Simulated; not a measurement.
An input:

```yaml
crystal:
  lattice:
    - [2.3452650265, -3.9234499101, 0.0]
    - [2.3452650265, 3.9234499101, 0.0]
    - [0.0, 0.0, 4.6011853829]
  atoms:
    - { symbol: Ga, position: [0.8438269408, 0.1561730592, 0.0823280072] }
    - { symbol: Ga, position: [0.6561730592, 0.3438269408, 0.5823280072] }
    - { symbol: Ga, position: [0.1561730592, 0.8438269408, 0.9176719928] }
    - { symbol: Ga, position: [0.3438269408, 0.6561730592, 0.4176719928] }
hamiltonian:
  xc: rpbe
  pseudopotentials:
    kind: paw_fr
    paw:
      Ga: "pseudopotentials/Ga.paw"
basis:
  ecutwfc: 420
  fft_grid_basis: typed
kpoints:
  mp_grid: { grid: [8, 8, 7], shift: [0, 0, 0] }
magnetization:
  noncollinear: true
  spin_orbit: true
scf:
  occupations: { method: fermi_dirac, width: 0.1 }
```

Output

```
Engine: dft, x86_64-unknown-linux-gnu
Pseudopotentials: kind: paw_fr
Pseudopotential: Ga, paw_fr, valence charge 13, recommended cutoff 420 eV (normal) 
Functional definition: RPBE
  parameter kappa = 0.804
  parameter beta = 0.06672455060314922
  exchange = rpbe_x(kappa = kappa, mu = beta*pi^2/3)
  correlation = pbe_c(beta = beta)
non-collinear run that drives no moment, with spin-orbit: no starting moment large enough to seed its density (crystal.atoms[].spin), no starting occupations that ask for one, no magnetisation constraint and no magnetic field, so the semilocal B_xc is pinned to zero
Crystal: 4 atoms, lattice volume = 84.676 Å³
Basis set: ecut = 420 eV, 1657 PW (Γ)
Bands: 64, of which v1, the nominal top of the filled ones, is band 52 counted from 1 (51 counted from 0)
Symmetry: 8 space group operations + 8 with time reversal
Magnetic group: BNS 64.470 (UNI 568), of the structure as read, at distance tolerance 4.4e-5 Å
k-points: 84 of 448
Projection manifold: j_resolved (fully-relativistic pseudo-atomic orbitals)
Non-local potential: Ga, projectors of the file, l = 0: 2, l = 1: 4, l = 2: 6, l = 3: 2
PAW form: soft (Blöchl's): semilocal exchange-correlation on the pseudo side does not see the compensation charge
PAW frozen core: Ga, regenerated for the run's functional, and the local potential with it (the file was generated under x = pbe(κ = 0.804, μ = 0.2195149727645171), c = pbe(β = 0.06672455060314922))
PAW one-centre angular grid: Ga, 590 points (default); XC on 64 Gauss nodes
Initial density: superposition of atomic densities (chi_scale 0.1, normalization cell)
Initial wavefunctions: pseudopotential atomic-orbital guess
Functional: x = rpbe, c = pbe(β = 0.06672455060314922)
SCF iter   1: F=—  HF=-15154.761318 eV  |F-HF|=—  |Δ(HF+E_count)|=         —  Δρ=2.54e-2  dr2=3.99e-1  dr2_m=0.00e0 (ungated)  ethr=3.10e-3  |M|=0.00e0 ∫|m|=0.00e0 μB  |m|>n=0.0e0 m-floor=0.0e0 τ_xc=0.0e0  β_m=0.30  ⟨swp⟩=5.9  Hψ=11420  notcnv=0  defer=32
spin=Noncollinear: Kerker preconditioning applied to the charge; magnetization (m_x, m_y, m_z) channels mix plain (no charge-response kernel on spin).
SCF iter   2: F=—  HF=-15154.732683 eV  |F-HF|=—  |Δ(HF+E_count)|=   2.86e-2  Δρ=2.02e-2  dr2=2.45e-1  dr2_m=0.00e0 (ungated)  ethr=7.67e-4  |M|=0.00e0 ∫|m|=0.00e0 μB  |m|>n=0.0e0 m-floor=0.0e0 τ_xc=0.0e0  β_m=0.65  ⟨swp⟩=1.5  Hψ=3170  notcnv=0  defer=130
SCF iter   3: F=—  HF=-15154.733746 eV  |F-HF|=—  |Δ(HF+E_count)|=   1.06e-3  Δρ=4.62e-3  dr2=1.86e-2  dr2_m=0.00e0 (ungated)  ethr=4.72e-4  |M|=0.00e0 ∫|m|=0.00e0 μB  |m|>n=0.0e0 m-floor=0.0e0 τ_xc=0.0e0  β_m=0.63  ⟨swp⟩=2.1  Hψ=3083  notcnv=0  defer=130
SCF iter   4: F=—  HF=-15154.734548 eV  |F-HF|=—  |Δ(HF+E_count)|=   8.01e-4  Δρ=1.58e-3  dr2=3.28e-3  dr2_m=0.00e0 (ungated)  ethr=3.58e-5  |M|=0.00e0 ∫|m|=0.00e0 μB  |m|>n=0.0e0 m-floor=0.0e0 τ_xc=0.0e0  β_m=0.81  ⟨swp⟩=2.1  Hψ=4399  notcnv=0  defer=130
SCF iter   5: F=—  HF=-15154.735088 eV  |F-HF|=—  |Δ(HF+E_count)|=   5.41e-4  Δρ=6.54e-4  dr2=4.20e-4  dr2_m=0.00e0 (ungated)  ethr=6.32e-6  |M|=0.00e0 ∫|m|=0.00e0 μB  |m|>n=0.0e0 m-floor=0.0e0 τ_xc=0.0e0  β_m=0.83  ⟨swp⟩=2.0  Hψ=4758  notcnv=0  defer=130
SCF iter   6: F=—  HF=-15154.735127 eV  |F-HF|=—  |Δ(HF+E_count)|=   3.91e-5  Δρ=2.77e-4  dr2=1.11e-4  dr2_m=0.00e0 (ungated)  ethr=8.08e-7  |M|=0.00e0 ∫|m|=0.00e0 μB  |m|>n=0.0e0 m-floor=0.0e0 τ_xc=0.0e0  β_m=0.91  ⟨swp⟩=2.0  Hψ=4733  notcnv=0  defer=130
SCF iter   7: F=—  HF=-15154.735204 eV  |F-HF|=—  |Δ(HF+E_count)|=   7.71e-5  Δρ=1.12e-4  dr2=7.52e-6  dr2_m=0.00e0 (ungated)  ethr=2.14e-7  |M|=0.00e0 ∫|m|=0.00e0 μB  |m|>n=0.0e0 m-floor=0.0e0 τ_xc=0.0e0  β_m=0.96  ⟨swp⟩=2.0  Hψ=4794  notcnv=0  defer=130
SCF iter   8: F=—  HF=-15154.735232 eV  |F-HF|=—  |Δ(HF+E_count)|=   2.76e-5  Δρ=1.64e-5  dr2=2.04e-7  dr2_m=0.00e0 (ungated)  ethr=1.45e-8  |M|=0.00e0 ∫|m|=0.00e0 μB  |m|>n=0.0e0 m-floor=0.0e0 τ_xc=0.0e0  β_m=0.98  ⟨swp⟩=2.0  Hψ=4802  notcnv=0  defer=136
SCF iter   9: F=-15154.735232 eV  HF=-15154.735232 eV  |F-HF|=8.66e-9  |Δ(HF+E_count)|=   3.91e-7  Δρ=3.16e-6  dr2=8.83e-9  dr2_m=0.00e0 (ungated)  ethr=1.92e-10  |M|=0.00e0 ∫|m|=0.00e0 μB  |m|>n=0.0e0 m-floor=0.0e0 τ_xc=0.0e0  ⟨swp⟩=3.0  Hψ=5651  notcnv=0
SCF 1 converged in 9 iterations: F = -15154.735232 eV  dr2 = 8.83e-9
SCF converged after 9 iterations
Magnetization: |M| = 0.0000 μB,  M = (+0.0000, +0.0000, +0.0000) μB
Absolute magnetization: 0.0000 μB (∫|m|)
  site 0: m = (+0.0000, +0.0000, +0.0000) μB, |m| = 0.0000 μB  (R = 1.06 Å)
  site 1: m = (+0.0000, +0.0000, +0.0000) μB, |m| = 0.0000 μB  (R = 1.06 Å)
  site 2: m = (+0.0000, +0.0000, +0.0000) μB, |m| = 0.0000 μB  (R = 1.06 Å)
  site 3: m = (+0.0000, +0.0000, +0.0000) μB, |m| = 0.0000 μB  (R = 1.06 Å)
Free energy (F): -15154.735232 eV
Harris-Foulkes:  -15154.735232 eV  (|F-HF|=8.66e-9)
Internal energy: -15154.701135 eV  (E = F + TS)
E sigma→0 (E₀):  -15154.718184 eV
Entropy (-TS):   -0.034097 eV (-8.524 meV/atom)
Fermi energy:    8.225704 eV
--- Per-component energies (eV) ---
  E_band       = -217.383982
  E_kinetic    = 457.443573
  E_local      = -7802.915213  (includes V_loc(G=0)·N_el)
  E_nonlocal   = 1690.600303
  E_hartree    = 3646.240017
  E_xc         = -275.792344
  E_vxc        = -229.562435  (∫ρ·V_xc dr)
  E_paw        = -7969.083159  (= ΣΔE_a)
  E_vpaw       = -1625.426206  (= ΣTr[D̂ρ^β])
  E_aug_tail   = -0.000441  (compensation charges beyond the density's cutoff)
  E_ewald      = -4900.698403
  E_core_change = -0.495468  (= ΣΔE_core)
  E_smearing   = -0.034097  (= −TS)
  E_closure    = -0.000000  (closes the sum)
  Σ components = -15154.735232   (vs F -15154.735232, Δ=0.00e0)
```

Cost: the run behind this (4 atoms in its input) took 85 s on one thread (processor not recorded). The program was a development build.
